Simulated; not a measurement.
**CdS: the cell at several levels of theory**

An exercise on one series of results from a longer session: the logs are not shown, and one member is left open.

Program: an electronic-structure code. PAW datasets, plane waves, zero pressure. Simulation only: spin-unpolarised, and no claim that this is the phase found in nature.

## The cell

The sheet's in-plane cell has a = 3.927 Å, b = 3.927 Å (γ = 120.0°), and its outermost atoms lie 0.40 Å apart along the normal. Near Cd stand 3 S at 2.30 Å; near S stand 3 Cd at 2.30 Å.

Coordinates:

```cif
data_structure
_symmetry_space_group_name_H-M 'P 1'
_symmetry_Int_Tables_number 1
_cell_length_a 3.9274
_cell_length_b 3.9274
_cell_length_c 16.0000
_cell_angle_alpha 90.000
_cell_angle_beta 90.000
_cell_angle_gamma 120.000
_cell_volume 213.73
loop_
_atom_site_label
_atom_site_type_symbol
_atom_site_fract_x
_atom_site_fract_y
_atom_site_fract_z
_atom_site_occupancy
Cd1 Cd 0.33333 0.66667 0.50000 1
S1 S 0.66667 0.33333 0.52500 1
```
Periodic in the plane only; c spans the vacuum.

The first run:

Contents of input.yaml:

```yaml
crystal:
  lattice:
    - [3.927381749, 0.0, 0.0]
    - [-1.9636908745, 3.401212365, 0.0]
    - [0.0, 0.0, 16.0]
  atoms:
    - { symbol: Cd, position: [0.3333333333, 0.6666666667, 0.5] }
    - { symbol: S, position: [0.6666666667, 0.3333333333, 0.525] }
  periodic: [true, true, false]
kpoints:
  mp_grid: { grid: [12, 12, 1] }
hamiltonian:
  xc: pbe
scf:
  occupations: { method: fermi_dirac, width: 0.02 }
relax:
  f_tol: 0.005
  cell: {}
output:
  write_density: true
  write_potential: true
  elf: true
  volumetric_format: npy
```

Steps of the session up to this table: Relaxation with PBE; r2SCAN: cell and atoms; Relaxation with PBEsol; LDA: cell and atoms; Relaxation with HSE06.

One of the session's tables, all rows but one given; the rest of the session is left out.

```
 level  a (Å)  area (Å²/atom)
   PBE  4.249           7.819
r2SCAN  4.223           7.722
PBEsol  4.186           7.586
   LDA  4.141           7.426
 HSE06      ?               ?
```

**Question.** Estimate the row for HSE06.

The run gave: a (Å): 4.225; area (Å²/atom): 7.729. In the column «a (Å)» it lies between r2SCAN (4.223) and PBE (4.249).

What this shows: From the start to the first minimum the area moved by +17.1 %. LDA gives the smallest cell and PBE the largest; they differ by 5.3 % in area, a mean of 2.6 % in length. The meshes differ: PBE 12×12×1, r2SCAN 6×6×1, PBEsol 6×6×1, LDA 6×6×1, HSE06 6×6×1.

Caveats from the session: Warnings in the runs' records: band table not solved further, slab cell height set, xc potential rough in thin density.

Wall times with 2 atoms in the input: PBEsol relaxation, 25 s; LDA relaxation, 25 s; PBE relaxation, 26 s; r2SCAN relaxation, 26 s; HSE06 relaxation, 84 s. They ran on one NVIDIA H100 GPU, with 2 threads of AMD EPYC 7R13 (Zen 3). This isn't a like-for-like benchmark. The hosts were shared, so the times are rough. The program was a development build.
